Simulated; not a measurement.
Calculated gradients around a point defect for ZnS with Cs replacing Zn

Defect: Cs replacing Zn, cell charge -1, 32 atoms; a supercell of ZnS (space group P6_3mc) built from an entry of the Crystallography Open Database (COD), with the ions relaxed around the defect (PBE).

```cif
data_structure
_symmetry_space_group_name_H-M 'P 1'
_symmetry_Int_Tables_number 1
_cell_length_a 7.6454
_cell_length_b 7.6454
_cell_length_c 12.5200
_cell_angle_alpha 90.000
_cell_angle_beta 90.000
_cell_angle_gamma 120.000
_cell_volume 633.78
loop_
_atom_site_label
_atom_site_type_symbol
_atom_site_fract_x
_atom_site_fract_y
_atom_site_fract_z
_atom_site_occupancy
Zn1 Zn 0.00028 0.00057 0.98835 1
Zn2 Zn 0.00028 0.49972 0.98835 1
Zn3 Zn 0.50000 0.00000 0.00023 1
Zn4 Zn 0.49943 0.49972 0.98835 1
Zn5 Zn 0.99297 0.98594 0.50973 1
Zn6 Zn 0.99297 0.50703 0.50973 1
Zn7 Zn 0.50000 0.00000 0.48925 1
Zn8 Zn 0.51406 0.50703 0.50973 1
Cs9 Cs 0.16667 0.33333 0.30671 1
Zn10 Zn 0.15491 0.82746 0.23484 1
Zn11 Zn 0.67254 0.34509 0.23484 1
Zn12 Zn 0.67254 0.82746 0.23484 1
Zn13 Zn 0.33417 0.16583 0.74479 1
Zn14 Zn 0.33417 0.66835 0.74479 1
Zn15 Zn 0.83165 0.16583 0.74479 1
Zn16 Zn 0.83333 0.66667 0.75994 1
S17 S 0.99022 0.98045 0.16726 1
S18 S 0.99022 0.50978 0.16726 1
S19 S 0.50000 0.00000 0.18663 1
S20 S 0.51955 0.50978 0.16726 1
S21 S 0.99287 0.98574 0.69625 1
S22 S 0.99287 0.50713 0.69625 1
S23 S 0.50000 0.00000 0.67692 1
S24 S 0.51426 0.50713 0.69625 1
S25 S 0.16667 0.33333 0.53787 1
S26 S 0.16193 0.83096 0.42982 1
S27 S 0.66904 0.33807 0.42982 1
S28 S 0.66904 0.83096 0.42982 1
S29 S 0.33552 0.16448 0.93080 1
S30 S 0.33552 0.67104 0.93080 1
S31 S 0.82896 0.16448 0.93080 1
S32 S 0.83333 0.66667 0.93695 1
```

Atom numbers follow the list; atoms alike are taken as one site, whose name carries the number of the first.

The defect sits at fractional position (0.1667, 0.3333, 0.3067).

Level of theory: DFT, r2SCAN, plane waves and PAW, scalar-relativistic, 500 eV cutoff, Γ-centred 3×3×2 k-points, Fermi–Dirac smearing 0.01 eV, cell charge -1.

C_Q = eQV_zz/h, which is 24.18 MHz for Q = 1 b and V_zz = 10²¹ V/m²; η = (V_xx − V_yy)/V_zz.

Moments used: Q(133Cs) = -3.430 mb; Q(33S) = -69.40 mb; Q(67Zn) = 122.0 mb.

The last gradient column comes from a run on the pure host: its own cell of 8 atoms at the same lattice, r2SCAN, 10×10×3 k-points, ions relaxed with PBE. Small differences can come from the two k-meshes.

Q: What gradients do the nuclei at and around the defect feel?

A: The run is not spin-polarised.

| site | atoms alike | distance (Å) | to the next image (Å) | V_zz (10²¹ V/m²) | η | C_Q (MHz) | V_zz (η) in the pure host |
| --- | --- | --- | --- | --- | --- | --- | --- |
| Cs | 1 | 0.00 | 7.65 | -24.1 | 0.00 | 2.00 | Zn 0.007 (0.00) |
| S25 | 1 | 2.89 | 8.17 | -12.86 | 0.00 | 21.6 | 0.20 (0.00) |
| S17 | 3 | 2.92 | 6.00 | -12.03 | 0.01 | 20.2 | 0.094 (0.00) |
| Zn5 | 3 | 3.43 | 6.30 | -3.18 | 0.09 | -9.39 | 0.15 (0.00) |
| Zn10 | 3 | 3.93 | 3.93 | 5.01 | 0.31 | 14.8 | 0.007 (0.00) |
| S26 | 3 | 4.12 | 4.12 | -1.05 | 0.30 | 1.77 | 0.20 (0.00) |
| S23 | 1 | 6.40 | 6.40 | 0.23 | 0.00 | -0.389 | 0.094 (0.00) |
| Zn16 | 1 | 7.19 | 7.19 | -1.86 | 0.00 | -5.49 | 0.007 (0.00) |

The nearest sites are listed, then the nearest (where missing) and the farthest of each element: 8 of 16 sites, with |V_zz| up to 2.94 on the others.

Against the pure host, among the host's own atoms, the gradient tensor moves most on S25 at 2.89 Å, by 13.07 along its most changed direction (V_zz from 0.20 to -12.86); on Zn16, the farthest listed (7.19 Å), it moves by 1.87. On S17 and Zn5 the largest value lies along another axis than in the host, so the two V_zz can't be compared directly. On S25 the defect's part outweighs the host's, and V_zz turns sign along the same axis.

The impurity has 4 S at 2.89–2.92 Å. It stands 0.7 Å off the host's site.

The defect repeats with the cell of 32 atoms, so it feels its images. Zn10, S26, S23 and Zn16 lie about as near to a second image as to the first, so V_zz and η there (zeros too) aren't those beside a lone defect. The relaxation keeps the site symmetry 3m of the start, so the impurity can move only along its axis; a start off the site could end lower. A uniform background compensates the cell's charge. Without spin–orbit coupling (the program notes it for Cs) the gradients can shift by some per cent, and by up to a factor of two, as the program warns. With these PAW files V_zz is typically within 2 to 3 % of all-electron values, but misses above 10 % occur on Zn.

The run took 4 min of wall time (4 min of CPU time) and 2.4 GiB at its peak, on 1 thread of Arm Neoverse V2 (aarch64; 8 cores open to the job, memory cap 3.0 GiB, no GPU), a shared host with a load of 0.4 a core.
